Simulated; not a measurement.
All numbers below come from DFT PBE, scalar-relativistic, plane waves, PAW. All cells share a 420 eV cutoff and Γ-centred k meshes spaced at most about 0.3 Å⁻¹ (about 0.25 or finer for metals, 2π included). No spin polarisation.

All energies are static (0 K, no zero-point motion).

Question: Order these relaxed structures of Ag3Sb2 by energy, lowest first, with the energy over the lowest of them.
A.

```
CELL_PARAMETERS angstrom
4.20531 0.00000 0.00000
0.00000 4.20531 0.00000
0.00000 0.00000 6.69515
ATOMIC_POSITIONS crystal
Ag 0.50000 0.00000 0.98282
Ag 0.00000 0.50000 0.98282
Ag 0.00000 0.00000 0.28638
Sb 0.00000 0.00000 0.70031
Sb 0.50000 0.50000 0.31767
```

B.

```
CELL_PARAMETERS angstrom
4.40982 -2.45003 0.00000
4.40982 2.45003 0.00000
-0.22273 0.00000 5.55088
ATOMIC_POSITIONS crystal
Ag 0.10111 0.10111 0.22674
Ag 0.50000 0.50000 0.00000
Ag 0.89889 0.89889 0.77326
Sb 0.22386 0.22386 0.71658
Sb 0.77614 0.77614 0.28342
```

C.

```
CELL_PARAMETERS angstrom
6.44990 0.00000 0.00000
0.00000 7.31793 0.00000
0.00000 0.00000 4.95216
ATOMIC_POSITIONS crystal
Ag 0.57526 0.31667 0.00000
Ag 0.42474 0.68333 0.00000
Ag 0.92474 0.81667 0.50000
Ag 0.07526 0.18333 0.50000
Ag 0.00000 0.50000 0.00000
Ag 0.50000 0.00000 0.50000
Sb 0.24179 0.03316 0.00000
Sb 0.75821 0.96684 0.00000
Sb 0.25821 0.53316 0.50000
Sb 0.74179 0.46684 0.50000
```

Answer: B (0 meV/atom), A (24 meV/atom), C (83 meV/atom). Forms: B C2/m; A P4mm; C Pnnm. Counting Sb atoms around Ag (those within 1.25 times the shortest such distance or 1.15 times the sum of covalent radii; a plus sign parts nearer from farther groups; a slash parts the counts of unlike sites): B has Ag 5/2+4; A has Ag 4/5; C has Ag 4. All come from invented guesses. Even the lowest of the cells shown lies +0.09 eV/atom against the elements.

For metals, differences of a few meV/atom aren't resolved. Spin–orbit coupling, which can matter for Sb, is left out. Cells relaxed within their symmetry can be saddle points. Some structure types and database cells were kept out of the candidates from the start, so a known form may be missing.
